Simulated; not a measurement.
Formation energy of LaAs (rocksalt structure)

The computed numbers are results of PBE with spin–orbit coupling (two-component spinors) in a plane-wave PAW code at 420 eV, 10×10×10 k-mesh, Gaussian smearing of 0.05 eV. The datasets are the program's generated set soft_2.

The start was a prototype's sites filled with these elements; the Crystallography Open Database holds the compound in this structure.

The structure is cubic, space group Fm-3m (No. 225). Conventional cell: a = 6.193 Å, b = 6.193 Å, c = 6.193 Å, α = 90.00°, β = 90.00°, γ = 90.00°. La (site symmetry m-3m) is surrounded by 6 As at 3.10 Å. Around As (site symmetry m-3m) lie 6 La at 3.10 Å. (Neighbours are counted to 15 % beyond the shortest distance.)

The elements were computed in their standard states with the same datasets, cutoff and functional. Total energies depend on the potentials used, so only differences within one code and one set of settings carry meaning.

Energy of the relaxed cell (2 atoms, smearing extrapolated to zero): -11114.811 eV. Elements, in eV/atom: La -6255.409, As -4856.264.

Question: What is the formation energy?

Answer: [-11114.811 − (1 × -6255.409 + 1 × -4856.264)] / 2 = -1.57 eV/atom, or -151 kJ per mole of atoms.

The value is for 0 K, without zero-point energy. A negative value shows stability against the elements alone, not against other compounds or structures.

Formal charges La³⁺, As³⁻ balance and leave closed shells on every ion, yet the run finds no gap: the anions' valence bands overlap the cations' empty bands by 0.3 eV on the mesh. Semilocal functionals make gaps too small, by up to about 1 eV in such compounds, so the real crystal may have a narrow gap or be a semimetal.

Timing: a run of the calculation behind this (2 atoms in its input, 2 SCF iterations) needed 43 s on 4 threads of AMD EPYC (Zen 3), with a peak memory of 0.86 GiB. Launch command: `dft run input.yaml --threads 4 --pin off --max-ram 8192MiB --backend cpu --events-out ev --progress --plain --runs-dir out`. The host was shared, so the time is rough. The program was a development build.
